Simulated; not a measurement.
# A B–Zn split interstitial in spinel ZnAl2O4, 57 atoms, charge 0, part 2 of 2

unnamed code, PAW. The steps go on from the part before.

### Step 3. HSE06 single point

in.yaml

```yaml
crystal:
  lattice:
    - [8.090807, 0.000000, 0.000000]
    - [0.000000, 8.090807, 0.000000]
    - [0.000000, 0.000000, 8.090807]
  atoms:
    - { symbol: Zn, position: [0.827438, 0.327841, 0.412967], spin: 0.167 }
    - { symbol: Zn, position: [0.373896, 0.874398, 0.377823] }
    - { symbol: Zn, position: [0.372377, 0.370908, 0.874169] }
    - { symbol: Zn, position: [0.125892, 0.127581, 0.123026] }
    - { symbol: Zn, position: [0.870355, 0.872900, 0.874167] }
    - { symbol: Zn, position: [0.627034, 0.626428, 0.123008] }
    - { symbol: Zn, position: [0.619738, 0.120248, 0.630290] }
    - { symbol: Zn, position: [0.111996, 0.612536, 0.605841] }
    - { symbol: Al, position: [0.496422, 0.996957, 0.998518] }
    - { symbol: Al, position: [0.747244, 0.247779, 0.000842] }
    - { symbol: Al, position: [0.743492, 0.995415, 0.248045] }
    - { symbol: Al, position: [0.000916, 0.501458, 0.989465] }
    - { symbol: Al, position: [0.248763, 0.749295, 0.993456] }
    - { symbol: Al, position: [0.997189, 0.999431, 0.504732] }
    - { symbol: Al, position: [0.498968, 0.497684, 0.504711] }
    - { symbol: Al, position: [0.249317, 0.246742, 0.501131] }
    - { symbol: Al, position: [0.269261, 0.505410, 0.243634] }
    - { symbol: Al, position: [0.494851, 0.244037, 0.248042] }
    - { symbol: Al, position: [0.746224, 0.749858, 0.501101] }
    - { symbol: Al, position: [0.246140, 0.994737, 0.748924] }
    - { symbol: Al, position: [0.744708, 0.499857, 0.755135] }
    - { symbol: Al, position: [0.004848, 0.769811, 0.243564] }
    - { symbol: Al, position: [0.999346, 0.245192, 0.755159] }
    - { symbol: Al, position: [0.494226, 0.746656, 0.748912] }
    - { symbol: O, position: [0.507861, 0.008415, 0.233233] }
    - { symbol: O, position: [0.724786, 0.225337, 0.232715], spin: 0.167 }
    - { symbol: O, position: [0.510494, 0.232901, 0.012635] }
    - { symbol: O, position: [0.732350, 0.011034, 0.012627] }
    - { symbol: O, position: [0.027615, 0.528251, 0.219193], spin: 0.167 }
    - { symbol: O, position: [0.239003, 0.739515, 0.233100] }
    - { symbol: O, position: [0.013603, 0.738135, 0.011389] }
    - { symbol: O, position: [0.237591, 0.514122, 0.011438] }
    - { symbol: O, position: [0.012468, 0.009404, 0.742569] }
    - { symbol: O, position: [0.235435, 0.232553, 0.737452] }
    - { symbol: O, position: [0.014122, 0.220636, 0.527192], spin: 0.167 }
    - { symbol: O, position: [0.235407, 0.011950, 0.513900] }
    - { symbol: O, position: [0.262495, 0.266629, 0.262575] }
    - { symbol: O, position: [0.493990, 0.483213, 0.261875] }
    - { symbol: O, position: [0.487266, 0.258064, 0.484644] }
    - { symbol: O, position: [0.276723, 0.480428, 0.483781] }
    - { symbol: O, position: [0.508932, 0.512973, 0.742545] }
    - { symbol: O, position: [0.732041, 0.735945, 0.737426] }
    - { symbol: O, position: [0.511458, 0.735906, 0.513880] }
    - { symbol: O, position: [0.720207, 0.514635, 0.527130], spin: 0.167 }
    - { symbol: O, position: [0.766037, 0.763080, 0.262533] }
    - { symbol: O, position: [0.982671, 0.994523, 0.261884] }
    - { symbol: O, position: [0.979885, 0.777178, 0.483732] }
    - { symbol: O, position: [0.757545, 0.987777, 0.484660] }
    - { symbol: O, position: [0.760857, 0.261376, 0.765979] }
    - { symbol: O, position: [0.982408, 0.482936, 0.764345] }
    - { symbol: O, position: [0.984098, 0.264857, 0.988297] }
    - { symbol: O, position: [0.764307, 0.484637, 0.988275] }
    - { symbol: O, position: [0.257760, 0.758252, 0.758359] }
    - { symbol: O, position: [0.481471, 0.981983, 0.763978] }
    - { symbol: O, position: [0.483496, 0.761554, 0.984623] }
    - { symbol: O, position: [0.261044, 0.984022, 0.984630] }
    - { symbol: B, position: [0.992723, 0.493213, 0.377530], spin: 0.167 }
  symmetry: { detect: false }
kpoints:
  mp_grid: { grid: [1, 1, 1], shift: [0.25, 0.25, 0.25] }
hamiltonian:
  xc: hse06
magnetization:
  spin_polarized: true
scf:
  occupations: { method: fermi_dirac, width: 0.01 }
output:
  forces: true
  eigenvalues: true
  populations: true
  eigenstates: { kpoints: [[0.25, 0.25, 0.25]], e_range: [-6.0, 6.0], localisation: true }
  write_density: true
  write_potential: true
  elf: true
  volumetric_format: npy
```

Started as:

```bash
$ dft run in.yaml --threads 8 --pin off --max-ram 13300MiB --runs-dir r --events-out ev --progress --plain
```

What it wrote:

```text
Pseudopotentials: kind: paw
Functional definition: HSE06
  parameter a = 0.25
  parameter omega = 0.11/bohr
  exchange = pbe_x - a*pbe_x_sr(omega) + a*exact_x_sr(omega)
  correlation = pbe_c
Crystal: 57 atoms, lattice volume = 529.634 Å³
Basis set: ecut = 420 eV, 10395 PW (Γ), exchange–correlation on 120×120×120 points (8 copies of the dense FFT grid, shifted against one another)
Bands: 228, of which v1, the nominal top of the filled ones, is band 170 counted from 1 (169 counted from 0)
Symmetry: 1 space group operations
k-points: 1
Non-local potential: Zn, projectors of the file, l = 0: 2, l = 1: 2, l = 2: 3, l = 3: 1
Non-local potential: Al, projectors of the file, l = 0: 2, l = 1: 2, l = 2: 1
Non-local potential: O, projectors of the file, l = 0: 2, l = 1: 2, l = 2: 1
Non-local potential: B, projectors of the file, l = 0: 2, l = 1: 2, l = 2: 1
PAW form: soft (Blöchl's): semilocal exchange-correlation on the pseudo side does not see the compensation charge
PAW frozen core: Zn, regenerated for the run's functional, and the local potential with it (the file was generated under x = pbe(κ = 0.804, μ = 0.2195149727645171), c = pbe(β = 0.06672455060314922))
PAW frozen core: Al, regenerated for the run's functional, and the local potential with it (the file was generated under x = pbe(κ = 0.804, μ = 0.2195149727645171), c = pbe(β = 0.06672455060314922))
PAW frozen core: O, regenerated for the run's functional, and the local potential with it (the file was generated under x = pbe(κ = 0.804, μ = 0.2195149727645171), c = pbe(β = 0.06672455060314922))
PAW frozen core: B, regenerated for the run's functional, and the local potential with it (the file was generated under x = pbe(κ = 0.804, μ = 0.2195149727645171), c = pbe(β = 0.06672455060314922))
PAW one-centre angular grid: Zn, 590 points (default); XC on 64 Gauss nodes
PAW one-centre angular grid: Al, 110 points (default); XC on 64 Gauss nodes
PAW one-centre angular grid: O, 110 points (default); XC on 96 Gauss nodes
PAW one-centre angular grid: B, 110 points (default); XC on 64 Gauss nodes
Initial density: superposition of atomic densities (chi_scale 0.1, normalization cell, long waves kept (reshape's long-wave potential 0.31 eV rms))
Starting moments: Σ|m| = 1.002 μB on 6 of 57 sites
Initial wavefunctions: pseudopotential atomic-orbital guess
Functional: x = pbe(κ = 0.804, μ = 0.2195149727645171), c = pbe(β = 0.06672455060314922), warm-up for x = pbe(κ = 0.804, μ = 0.2195149727645171) + 0.25 (exact − pbe) at short range (hse, ω = 0.20786987370883472 Å⁻¹), c = pbe(β = 0.06672455060314922); HSE06 as pw.x's `hse` composes it (authors' and Libxc's form: `xc: wpbeh`)
iter 1 solved again at ethr=1.99e-2 eV; its pass at ethr=1.00e-1 eV (dr2=6.73e1 eV) is discarded
SCF iter   1: F=—  HF=-53547.500916 eV  |F-HF|=—  |Δ(HF+E_count)|=         —  Δρ=6.33e-2 (↑6.22e-2 ↓6.33e-2)  dr2=6.73e1  dr2_m=2.13e-1  M=0.999 μB ∫|m|=1.049 μB  β_m=0.30  ethr=1.99e-2  ⟨swp⟩=2.0  Hψ=2463  notcnv=0
preconditioner: auto → none  [insulator: Δε(μ)=0.159 eV  Ē_g=17.276 eV  σ=0.010 eV  W_gap=1.00  n_scr=146 (ndim 8)  ℏωp=29.7 eV  f_vac=0.000  D(μ)=0.07/eV (n_scr^D=0)]
[... 7 lines of SCF cycles left out ...]
Mixer restart at iter 7: flushing history
spin-set hold released at iteration 7 (site moments contracting): the magnetisation degrees of freedom join the quasi-Newton model from the next iteration; the mixer history was flushed
[... 3 lines left out ...]
SCF 1 stopped early in 10 iterations: F = -53524.934151 eV  dr2 = 6.25e-5
Initial density: handed on by an earlier stage of this run
Starting moments: Σ|m| = 1.002 μB on 6 of 57 sites; this step starts from the density that it was given
Initial wavefunctions: those handed on with the density
Functional: x = pbe(κ = 0.804, μ = 0.2195149727645171) + 0.25 (exact − pbe) at short range (hse, ω = 0.20786987370883472 Å⁻¹), c = pbe(β = 0.06672455060314922); HSE06 as pw.x's `hse` composes it (authors' and Libxc's form: `xc: wpbeh`)
Exchange kernel: α = 0.2500, screened, ω = 0.2079 Å⁻¹, Wigner–Seitz truncation, v(0) = 785.7326 eV·Å³, q-mesh 1×1×1, nearest image of the exchange supercell L = 8.09 Å, pair-density grid 40×40×40, without the augmentation charges, whose exchange is taken in its separable form (sized by the pseudopotential files, 54×54×54 at the most)
Frozen-core exchange: fock
[... 1 line left out ...]
preconditioner: auto → none  [insulator: Δε(μ)=2.022 eV  Ē_g=18.645 eV  σ=0.010 eV  W_gap=1.00  n_scr=146 (ndim 8)  ℏωp=29.7 eV  f_vac=0.000  D(μ)=0.00/eV (n_scr^D=0)]
[... 3 lines left out ...]
SCF iter   5: F=—  HF=-53530.037729 eV  |F-HF|=—  |Δ(HF+E_count)|=   4.34e-3  Δρ=3.66e-4 (↑3.52e-4 ↓3.66e-4)  dr2=1.52e-3  dr2_m=1.43e-5  M=1.000 μB ∫|m|=1.095 μB  β_m=0.60  ethr=1.84e-7  ⟨swp⟩=4.0  Hψ=1455  notcnv=0
SCF iter   6: F=-53530.037066 eV  HF=-53530.037125 eV  |F-HF|=5.96e-5  |Δ(HF+E_count)|=   6.03e-4  Δρ=7.53e-5 (↑7.21e-5 ↓7.53e-5)  dr2=5.20e-5  dr2_m=2.52e-6  M=1.000 μB ∫|m|=1.095 μB  ethr=1.84e-7  ⟨swp⟩=5.0  Hψ=1177  notcnv=0
SCF 2 stopped early in 6 iterations: F = -53530.037066 eV  dr2 = 5.20e-5
  Residual-converged pass: ⟨swp⟩=4.0  Hψ=1143  notcnv=0  max |occ|·‖R‖ = 6.7e-6 eV (tolerance 6.7e-6 eV)  dr2=5.23e-5  dr2_m=2.53e-6  dr2_onsite=3.03e-5  max |Δocc| = 0.0e0
hybrid outer 1: dexx = +1.679e-1 eV, tail = 5.09e-4 eV
SCF iter   1: F=—  HF=-53530.032027 eV  |F-HF|=—  |Δ(HF+E_count)|=         —  Δρ=4.42e-5 (↑4.10e-5 ↓4.42e-5)  dr2=2.20e-5  dr2_m=7.19e-7  M=1.000 μB ∫|m|=1.095 μB  β_m=0.30  ethr=7.50e-7  ⟨swp⟩=7.0  Hψ=1074  notcnv=0
preconditioner: auto → none  [insulator: Δε(μ)=2.192 eV  Ē_g=18.529 eV  σ=0.010 eV  W_gap=1.00  n_scr=146 (ndim 8)  ℏωp=29.7 eV  f_vac=0.001  D(μ)=0.00/eV (n_scr^D=0)]
SCF iter   2: F=—  HF=-53530.032045 eV  |F-HF|=—  |Δ(HF+E_count)|=   1.83e-5  Δρ=3.64e-5 (↑3.34e-5 ↓3.64e-5)  dr2=1.16e-5  dr2_m=5.67e-7  M=1.000 μB ∫|m|=1.095 μB  β_m=0.53  ethr=5.85e-9  ⟨swp⟩=5.0  Hψ=1319  notcnv=0
[... 4 lines of SCF cycles left out ...]
SCF iter   7: F=—  HF=-53530.032045 eV  |F-HF|=—  |Δ(HF+E_count)|=   1.03e-9  Δρ=3.94e-7 (↑3.06e-7 ↓3.94e-7)  dr2=6.08e-10  dr2_m=3.97e-10  M=1.000 μB ∫|m|=1.095 μB  β_m=0.73  ethr=2.28e-12 (applied; sched 1.00e-12)  ⟨swp⟩=4.0  Hψ=932  notcnv=0
SCF iter   8: F=-53530.032045 eV  HF=-53530.032045 eV  |F-HF|=2.04e-10  |Δ(HF+E_count)|=  4.37e-10  Δρ=1.43e-7 (↑1.43e-7 ↓1.17e-7)  dr2=1.90e-10  dr2_m=3.33e-11  M=1.000 μB ∫|m|=1.095 μB  ethr=1.93e-12 (applied; sched 1.00e-12)  ⟨swp⟩=6.0  Hψ=812  notcnv=0
SCF 3 converged in 8 iterations: F = -53530.032045 eV  dr2 = 1.90e-10
  Residual-converged pass: ⟨swp⟩=3.0  Hψ=1028  notcnv=0  max |occ|·‖R‖ = 2.0e-7 eV (tolerance 2.7e-7 eV)  dr2=2.27e-10  dr2_m=3.63e-11  dr2_onsite=8.75e-11  max |Δocc| = 0.0e0
hybrid outer 2: dexx = +1.500e-5 eV, tail = 9.14e-8 eV, Δε = 3.18e-3 eV (about 5.15e-5 eV left of the loop's levels), ΔF = 6.46e-3 eV/Å (tail 8.02e-4)
NSCF: frozen V_eff on 1 k-points
this state was not tested for a lower state beside it, because the functional holds exact exchange (a hybrid, or Hartree-Fock), whose exchange loop this test does not read (fock_operator); the stability check (scf.self_checks: high) cannot read this state: a pseudopotential is PAW: the check reads norm-conserving sets alone
hybrid SCF converged: 2 outer / 14 inner (+10 warm-up), last move |dexx| = 1.50e-5 eV, tail = 9.14e-8 eV
Magnetization: 1.0000 μB (170.0000 up, 169.0000 down)
Absolute magnetization: 1.1119 μB (∫|ρ↑−ρ↓|, with the PAW one-centre terms)
Spin contamination: 0.0054 ħ² per cell (⟨S²⟩ above its minimum at these occupations)
Per-site moments (μB) at R_I (Å): [(0.040744769638602796, 0.7722107808411497), (0.00018072115203019896, 0.7941105327197492), (0.0001030642500111726, 0.7908761894984189), (0.000231905252056901, 0.7975207556158985), (0.00010323025710420427, 0.7908259841564289), (0.00023062691358039257, 0.7975165897000299), (0.00029177653444248006, 0.7905440581211854), (0.02433544753898204, 0.8086897217732656), (-6.1 [...]
Free energy (F): -53530.032043 eV
Harris-Foulkes:  -53530.032043 eV  (|F-HF|=2.04e-10)
Internal energy: -53530.032043 eV  (E = F + TS)
E sigma→0 (E₀):  -53530.032043 eV
Fermi energy:    12.000056 eV
--- Per-component energies (eV) ---
  E_band       = -17.132604
  E_kinetic    = 7285.727810
  E_local      = -24780.967311  (includes V_loc(G=0)·N_el)
  E_nonlocal   = 6645.826258
  E_hartree    = 10020.701229
  E_xc         = -3346.844542
  E_vxc        = -3191.353309  (∫ρ·V_xc dr)
  E_exx        = -1043.559896  (= α·E_x^exact, valence–valence)
  E_paw        = -27105.246864  (= ΣΔE_a)
  E_vpaw       = -3930.723044  (= ΣTr[D̂ρ^β])
  E_aug_tail   = 0.076940  (compensation charges beyond the density's cutoff)
  E_ewald      = -21209.287751
  E_core_change = 3.542092  (= ΣΔE_core)
  E_smearing   = -0.000000  (= −TS)
  E_closure    = -0.000008  (closes the sum)
  Σ components = -53530.032043   (vs F -53530.032043, Δ=0.00e0)
--- Forces (eV/Å), atoms counted from 1 ---
  atom   1  Zn    -0.07665090    -0.07314172     0.09520319
  atom   2  Zn     0.00419680     0.00398408     0.00725519
[... 11 atoms left out ...]
  atom  14  Al     0.02368719     0.00517529     0.02848436
  atom  15  Al     0.00760195     0.02512003     0.02911416
  atom  16  Al    -0.01752119    -0.00750400     0.01562067
[... 9 atoms left out ...]
  atom  26  O     -0.11255484    -0.11401719    -0.09534891
[... 2 atoms left out ...]
  atom  29  O      0.09516641     0.09597294     0.21981926
[... 5 atoms left out ...]
  atom  35  O      0.07255012    -0.21243279     0.11973820
[... 2 atoms left out ...]
  atom  38  O     -0.20226724    -0.09586774     0.07617407
[... 5 atoms left out ...]
  atom  44  O     -0.21607987     0.07169411     0.12052578
[... 1 atom left out ...]
  atom  46  O     -0.09408053    -0.20161911     0.07530605
  atom  47  O     -0.06830909     0.20768212    -0.07481116
[... 5 atoms left out ...]
  atom  53  O      0.15084237     0.15323060     0.15347172
[... 3 atoms left out ...]
  atom  57  B      0.09168179     0.09119519    -0.59174851
  max |Σ_I F_I| component: 1.13e-4 eV/Å
--- Band table (eV) ---
  k-point 0 ↑: bands = [... 157 lower levels ..., "5.7186", "5.7618", "5.7741", "5.7946", "5.8451", "5.8518", "5.9306", "6.0209", "6.0566", "6.2247", "6.2794", "8.4409", "10.9038", "13.4953", "13.7751", "14.4824", "14.9121", "15.0539", "15.4149", "15.6636", "15.6692", "15.8910", "16.1757", "16.6071", ... 47 higher levels ...]
[... 1 line left out ...]
--- Löwdin populations: 57 sites ---
  site symbol       q [e]    m [muB]
     0     Zn     10.4600     0.0400
     1     Zn     10.4414    -0.0002
[... 11 atoms left out ...]
    13     Al      1.7497     0.0017
    14     Al      1.7497     0.0017
    15     Al      1.7308    -0.0007
[... 9 atoms left out ...]
    25      O      6.9300     0.0207
[... 2 atoms left out ...]
    28      O      6.5538     0.0693
[... 5 atoms left out ...]
    34      O      6.9142     0.0146
[... 8 atoms left out ...]
    43      O      6.9140     0.0146
[... 12 atoms left out ...]
    56      B      3.4642     0.6623
  spilling = 0.008090 (of n_electrons = 339.000000)
```

It took 98 s on 8 threads of Intel Xeon 6975P-C, shared host; peak memory 2.8 GiB.

Spacing of the frontier levels at the single k point (¼, ¼, ¼): 2.19 eV (10.904 to 13.096 eV).

Frontier states and how far they spread:

| level (eV) | spin | filling | atoms sharing it | main element | its share | largest atom |
| --- | --- | --- | --- | --- | --- | --- |
| 0.00 | up | 1.00 | 4.8 | B | 0.41 | B57 (0.41) |
| 2.19 | down | 0.00 | 10.8 | O | 0.42 | B57 (0.24) |
| 2.59 | up | 0.00 | 43.1 | O | 0.57 | – |
| 2.76 | down | 0.00 | 27.1 | O | 0.49 | B57 (0.13) |

The largest force by HSE06 is 0.61 eV/Å, on B57: the geometry is not this level's minimum.

Largest Löwdin moments: B57 +0.66, O29 +0.07, O40 +0.05, O47 +0.05, Zn1 +0.04, Zn8 +0.02.

Density in a lattice plane of the grid's cell (edges 8.09 and 8.09 Å, at 0.498 of the third edge), which holds Al and O and B.

Values in e/Å³, 12 rows by 12 columns:
```
0.21 0.17 0.41 0.89 0.34 0.16 0.09 0.07 0.37 2.21 0.85 0.24
2.28 0.37 0.06 0.08 0.17 0.38 0.97 0.42 0.16 0.20 0.23 0.97
6.43 0.70 0.06 0.03 0.08 0.99 6.89 2.08 0.19 0.05 0.25 2.57
0.74 0.33 0.15 0.06 0.06 0.40 1.88 0.67 0.28 0.29 0.16 0.38
0.15 0.32 0.31 0.68 0.45 0.18 0.19 0.30 1.77 2.84 0.28 0.08
0.37 0.27 0.51 5.81 3.28 0.31 0.05 0.32 3.18 5.10 0.39 0.21
0.76 0.44 0.30 2.14 1.23 0.26 0.22 0.18 0.35 0.45 0.22 0.60
0.95 0.52 0.17 0.24 0.23 0.71 2.17 0.45 0.06 0.06 0.14 0.47
4.52 2.37 0.27 0.05 0.15 1.90 6.83 1.08 0.08 0.03 0.05 0.41
2.77 1.49 0.24 0.20 0.15 0.38 0.83 0.36 0.15 0.07 0.05 0.29
0.29 0.26 0.77 2.18 0.39 0.07 0.08 0.15 0.32 0.88 0.41 0.16
0.05 0.22 2.17 6.66 0.80 0.08 0.03 0.08 0.76 6.68 2.34 0.24
```
Columns run along the first of these edges and rows up along the second, over one cell in 12 and 12 even steps from the bottom left corner. Atoms in the plane (fractional): Al at (0.00, 0.99), Al at (0.50, 0.50), Al at (0.27, 0.24), Al at (0.74, 0.76), O at (0.24, 0.01), O at (0.49, 0.26), O at (0.28, 0.48), O at (0.51, 0.74), O at (0.72, 0.53), O at (0.98, 0.76), O at (0.76, 0.99), B at (0.99, 0.38).

ELF in the same plane.

Values, 12 rows by 12 columns:
```
0.27 0.11 0.59 0.74 0.22 0.09 0.10 0.04 0.58 0.84 0.70 0.15
0.86 0.57 0.03 0.08 0.10 0.28 0.78 0.63 0.09 0.25 0.13 0.73
0.51 0.70 0.06 0.02 0.08 0.75 0.38 0.85 0.22 0.02 0.43 0.83
0.70 0.16 0.11 0.06 0.03 0.58 0.86 0.59 0.18 0.49 0.09 0.59
0.13 0.16 0.12 0.69 0.61 0.13 0.26 0.22 0.80 0.81 0.45 0.04
0.86 0.53 0.37 0.64 0.82 0.44 0.01 0.46 0.81 0.71 0.37 0.34
0.43 0.87 0.19 0.84 0.77 0.18 0.36 0.12 0.51 0.50 0.18 0.70
0.30 0.41 0.14 0.41 0.14 0.64 0.85 0.64 0.03 0.07 0.55 0.56
0.75 0.79 0.46 0.02 0.09 0.85 0.40 0.78 0.08 0.02 0.09 0.37
0.87 0.78 0.14 0.26 0.07 0.59 0.76 0.27 0.09 0.08 0.02 0.50
0.51 0.16 0.67 0.85 0.61 0.04 0.09 0.09 0.21 0.74 0.62 0.12
0.01 0.35 0.86 0.44 0.75 0.08 0.02 0.08 0.75 0.44 0.85 0.38
```
Columns run along the first of these edges and rows up along the second, over one cell in 12 and 12 even steps from the bottom left corner. Atoms in the plane (fractional): Al at (0.00, 0.99), Al at (0.50, 0.50), Al at (0.27, 0.24), Al at (0.74, 0.76), O at (0.24, 0.01), O at (0.49, 0.26), O at (0.28, 0.48), O at (0.51, 0.74), O at (0.72, 0.53), O at (0.98, 0.76), O at (0.76, 0.99), B at (0.99, 0.38).

Both are smooth fields of the valence electrons: close to the nuclei they are not physical.

Spin density (up less down) in a lattice plane of the grid's cell (edges 8.09 and 8.09 Å, at 0.498 of the third edge), which holds Al and O and B.

Ten even steps from ' ' (-0.02 e/Å³) to '@' (0.29 e/Å³):
```
                                                
                                                
                                                
                                                
..                                              
                                                
                                                
                                                
......      ..                                  
::--::..  ::**....                ::::          
==##==::  ..==..                                
==@@**::                                ........
..==--..                              ....::====
                                      ......::..
::                                              
##::                                          ::
::..                                          ..
..                                            ..
                                                
                                                
```
Columns run along the first of these edges and rows up along the second, over one cell in 24 and 20 even steps from the bottom left corner. Atoms in the plane (fractional): Al at (0.00, 0.99), Al at (0.50, 0.50), Al at (0.27, 0.24), Al at (0.74, 0.76), O at (0.24, 0.01), O at (0.49, 0.26), O at (0.28, 0.48), O at (0.51, 0.74), O at (0.72, 0.53), O at (0.98, 0.76), O at (0.76, 0.99), B at (0.99, 0.38).

Maxima of ELF outside the ion cores: 0.99 on the B–Zn line, 0.7 Å from B; 0.90 on the O–Al line, 0.7 Å from O; 0.86 beside O, off the lines to its neighbours, 0.7 Å from O.

### Step 4. What came out

What follows sums up all 2 parts.

| level | time | top filled to lowest empty (eV) | moment (μB) |
| --- | --- | --- | --- |
| PBEsol, relaxation | 36 s (8 CPU threads) | 0.71 | 1.00 |
| HSE06 | 98 s (8 CPU threads) | 2.19 | 1.00 |

| quantity | value |
| --- | --- |
| relaxation | 9 recorded steps, 15.64 eV gained |
| largest shift | 0.66 Å (Zn1) |
| largest local moment | +0.66 μB on B |

**In words.** Relaxation gains 15.64 eV, with shifts up to 0.66 Å (Zn1). At the same k points, PBEsol gives a spacing 1.48 eV smaller than the 2.19 eV of HSE06. In a defect cell this spacing can involve defect levels, so it need not be the gap.
